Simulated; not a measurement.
**Pressure against volume: RbCl**

```cif
data_structure
_symmetry_space_group_name_H-M 'F-43m'
_symmetry_Int_Tables_number 216
_cell_length_a 7.4106
_cell_length_b 7.4106
_cell_length_c 7.4106
_cell_angle_alpha 90.000
_cell_angle_beta 90.000
_cell_angle_gamma 90.000
_cell_volume 406.97
loop_
_atom_site_label
_atom_site_type_symbol
_atom_site_symmetry_multiplicity
_atom_site_Wyckoff_symbol
_atom_site_fract_x
_atom_site_fract_y
_atom_site_fract_z
_atom_site_occupancy
Rb1 Rb 4 a 0.00000 0.00000 0.00000 1
Cl1 Cl 4 d 0.25000 0.25000 0.75000 1
```

The runs use the primitive cell with vectors (0.000, 3.705, 3.705), (3.705, 0.000, 3.705), (3.705, 3.705, 0.000) Å, to which the k mesh refers.

The cell was built from the zincblende type and relaxed in the same program, and has space group F-43m; it needn't be a known or the stable phase.

All numbers are computed: DFT, PBE, all-electron LAPW, scalar-relativistic; DFT, PBE, PAW with the program's default frozen-core files, scalar-relativistic.

For LAPW: a Γ-centred 11×11×11 k mesh, Fermi–Dirac smearing of 0.05 eV, basis error target 0.5 meV/atom, no spin polarisation. PAW takes a cutoff of 420 eV at this cell. The runs share mesh, smearing and spin set-up. Plane-wave (PAW) pressures include the program's estimate of the Pulay term.

The cell above is scaled evenly, with fractional coordinates and shape held.

| V/V(cell) | V (Å³/atom) | P, LAPW (GPa) | P, PAW (GPa) | gap on the k mesh, LAPW (eV) | free energy over the lowest listed, PAW (meV/atom) |
| --- | --- | --- | --- | --- | --- |
| 0.9600 | 48.836 | 0.49 | 0.49 | 4.53 | 3.3 |
| 0.9800 | 49.854 | 0.25 | 0.25 | 4.50 | 0.9 |
| 1.0000 | 50.871 | 0.04 | 0.04 | 4.46 | 0.0 |
| 1.0200 | 51.889 | ? | ? | ? | ? |
| 1.0400 | 52.906 | -0.31 | -0.31 | 4.40 | 1.8 |

Q: Fill in the row V/V(cell) = 1.0200.

A: P, LAPW (GPa) = -0.14, P, PAW (GPa) = -0.14, gap on the k mesh, LAPW (eV) = 4.43, free energy over the lowest listed, PAW (meV/atom) = 0.3.

Q: What do Birch–Murnaghan fits to the pressures give?

A: LAPW: V0 = 51.10 Å³/atom, B0 = 10 GPa, B0′ = 4.7; PAW: V0 = 51.10 Å³/atom, B0 = 10 GPa, B0′ = 4.7.

PAW's V0 lies 0.00 % from the all-electron value and its B0 0.0 %. Symmetry fixes shape and coordinates here, so this is the relaxed modulus.

Time and hardware: 10 timed runs behind this (inputs of 2 atoms) took 4.2 to 17 s of wall time each (median 12 s), on one thread (processor not recorded). The program was a development build.
